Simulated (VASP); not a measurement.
# C₃NH₉: saddle point by the improved dimer method

C₃NH₉, molecule in box, 13 atoms in the cell.

| Functional | Barrier (eV) | Barrier with zero-point energies (eV) | Imaginary frequency (cm⁻¹) | Imaginary modes at the saddle | Attempt frequency (THz) | Time (s) |
|---|---|---|---|---|---|---|
| PBE | 0.173 | 0.159 | 265 | 1 | 8.3 | 1120 |
| PBEsol | 0.179 | 0.163 | 268 | 1 | 9.2 | 1077 |
| RPBE | 0.167 | 0.152 | 256 | 1 | 8.0 | 1274 |

Limits: the rate treats all free modes as harmonic and leaves out rotations of the whole molecule.

## Input of the first row

INCAR.step1:
```
PREC = Normal
ENCUT = 400
EDIFF = 1E-7
ISMEAR = 0
SIGMA = 0.01
ISYM = 0
LREAL = False
LASPH = True
NELM = 100
ALGO = Normal
LWAVE = False
LCHARG = False
GGA = PE
IBRION = 2
NSW = 100
ISIF = 2
EDIFFG = -0.005
POTIM = 0.5
```

INCAR.step2, as INCAR.step1 but for:
```
- IBRION = 2
- NSW = 100
- ISIF = 2
- EDIFFG = -0.005
- POTIM = 0.5
+ IBRION = 5
+ NFREE = 2
+ POTIM = 0.015
+ NSW = 1
```

INCAR.step3, as INCAR.step2 but for:
```
- IBRION = 5
- NFREE = 2
- POTIM = 0.015
- NSW = 1
+ IBRION = 44
+ NSW = 600
+ EDIFFG = -0.01
```

KPOINTS:
```
k-points
0
Gamma
  1 1 1
```

POSCAR.step1:
```
H9C3N
1.0
   11.0000000000      0.0000000000      0.0000000000
    0.0000000000     10.5000000000      0.0000000000
    0.0000000000      0.0000000000      9.0000000000
N C H
1 3 9
Direct
    0.5000976823      0.4838783280      0.5645723101
    0.5000976823      0.6151184232      0.5133477545
    0.6085886823      0.4182582327      0.5133477545
    0.3916066823      0.4182582327      0.5133477545
    0.5000976823      0.6230347089      0.3908228656
    0.5806573186      0.6639785184      0.5558844212
    0.4195380459      0.6639785184      0.5558844212
    0.6151327732      0.4143001375      0.3908228656
    0.6086995914      0.3207392803      0.5558844212
    0.6892592277      0.4669171851      0.5558844212
    0.3850625914      0.4143001375      0.3908228656
    0.3109361368      0.4669171851      0.5558844212
    0.3914957732      0.3207392803      0.5558844212
```

POSCAR.step2:
```
H9C3N
1.0
   11.0000000000      0.0000000000      0.0000000000
    0.0000000000     10.5000000000      0.0000000000
    0.0000000000      0.0000000000      9.0000000000
N C H
1 3 9
Direct
    0.4999023177      0.4839158180      0.5647030468
    0.4999023177      0.6151559132      0.5134784912
    0.6083933177      0.4182957227      0.5134784912
    0.3914113177      0.4182957227      0.5134784912
    0.4196468849      0.6384730312      0.4446600106
    0.5815797218      0.6328830949      0.4474471964
    0.5010200855      0.6792607197      0.6091771344
    0.6149374086      0.4143376275      0.3909536023
    0.6085042268      0.3207767703      0.5560151579
    0.6890638632      0.4669546751      0.5560151579
    0.3848672268      0.4143376275      0.3909536023
    0.3107407723      0.4669546751      0.5560151579
    0.3913004086      0.3207767703      0.5560151579
```

POSCAR.step3:
```
H9C3N
1.0
   11.0000000000      0.0000000000      0.0000000000
    0.0000000000     10.5000000000      0.0000000000
    0.0000000000      0.0000000000      9.0000000000
N C H
1 3 9
Direct
    0.4999023177      0.4839158180      0.5647030468
    0.4999023177      0.6151559132      0.5134784912
    0.6083933177      0.4182957227      0.5134784912
    0.3914113177      0.4182957227      0.5134784912
    0.4196468849      0.6384730312      0.4446600106
    0.5815797218      0.6328830949      0.4474471964
    0.5010200855      0.6792607197      0.6091771344
    0.6149374086      0.4143376275      0.3909536023
    0.6085042268      0.3207767703      0.5560151579
    0.6890638632      0.4669546751      0.5560151579
    0.3848672268      0.4143376275      0.3909536023
    0.3107407723      0.4669546751      0.5560151579
    0.3913004086      0.3207767703      0.5560151579

   -0.0182305487      0.0029119128      0.0083200625
    0.0122651801     -0.0030414795     -0.0147308226
   -0.0004023495      0.0107088002      0.0368621075
    0.0016035071     -0.0091094168     -0.0259497761
   -0.2618261018      0.1287148480      0.4414392103
   -0.2704562344     -0.1690806458     -0.5072510882
    0.5881972171      0.0115349733     -0.0346567740
    0.0083098578      0.0112533349      0.0368773454
    0.0113956793      0.0137219921      0.0438166308
   -0.0104826421      0.0286772960      0.0372759094
    0.0205972226     -0.0134698393     -0.0267495473
   -0.0116824014     -0.0253433888     -0.0365591041
    0.0116854516     -0.0105487306     -0.0290382405
```

POSCAR.step4:
```
H9C3N
1.0
   11.0000000000      0.0000000000      0.0000000000
    0.0000000000     10.5000000000      0.0000000000
    0.0000000000      0.0000000000      9.0000000000
N C H
1 3 9
Direct
    0.5000586641      0.4838265676      0.5584867059
    0.5004494386      0.6182893885      0.5139672957
    0.6093485648      0.4165179219      0.5130994907
    0.3905000152      0.4171327318      0.5128063988
    0.4198965598      0.6419176894      0.4464470655
    0.5808901694      0.6413281331      0.4459520457
    0.5008485398      0.6819499949      0.6114325157
    0.6196494635      0.4097306359      0.3900110103
    0.6079679688      0.3190577694      0.5579913824
    0.6902436046      0.4647699121      0.5576340594
    0.3803329379      0.4104854546      0.3896742919
    0.3097847969      0.4657810819      0.5572511456
    0.3913390733      0.3196189697      0.5575948963
```

POSCAR.step5:
```
H9C3N
1.0
   11.0000000000      0.0000000000      0.0000000000
    0.0000000000     10.5000000000      0.0000000000
    0.0000000000      0.0000000000      9.0000000000
N C H
1 3 9
Direct
    0.5000986383      0.4838832231      0.5620905666
    0.5000974985      0.6159935422      0.5134240836
    0.6093171316      0.4178216945      0.5134437759
    0.3908787859      0.4178223501      0.5134449845
    0.5000959553      0.6257749990      0.3900018447
    0.5811231511      0.6649648153      0.5566402352
    0.4190715845      0.6649633478      0.5566420154
    0.6174100139      0.4129209869      0.3900196581
    0.6093072589      0.3198351746      0.5566739474
    0.6903179781      0.4668397837      0.5566561764
    0.3827856059      0.4129213692      0.3900209066
    0.3098789428      0.4668413653      0.5566573214
    0.3908873250      0.3198355165      0.5566751819
```

Commands (each step's output is kept before the next begins):
```
cat potpaw_PBE.64/N/POTCAR potpaw_PBE.64/C/POTCAR potpaw_PBE.64/H/POTCAR > POTCAR
cp INCAR.step1 INCAR
cp POSCAR.step1 POSCAR
mpirun -np 4 vasp_gam > vasp.out
cp INCAR.step2 INCAR
cp POSCAR.step2 POSCAR
mpirun -np 4 vasp_gam > vasp.out
# the block under the positions in POSCAR is the starting axis: the most unstable mode of the Hessian, divided by the root of the mass
cp INCAR.step3 INCAR
cp POSCAR.step3 POSCAR
mpirun -np 4 vasp_gam > vasp.out
# POSCAR: the saddle point
cp INCAR.step2 INCAR
cp POSCAR.step4 POSCAR
mpirun -np 4 vasp_gam > vasp.out
# POSCAR: the relaxed minimum
cp POSCAR.step5 POSCAR
mpirun -np 4 vasp_gam > vasp.out
```

Changes of the last row against the first:
```
(all steps)
- GGA = PE
+ GGA = RP
```

VASP 6.6.1 took 1120 s on 4 cores (Intel Xeon 6975P-C (Granite Rapids)), a shared host.
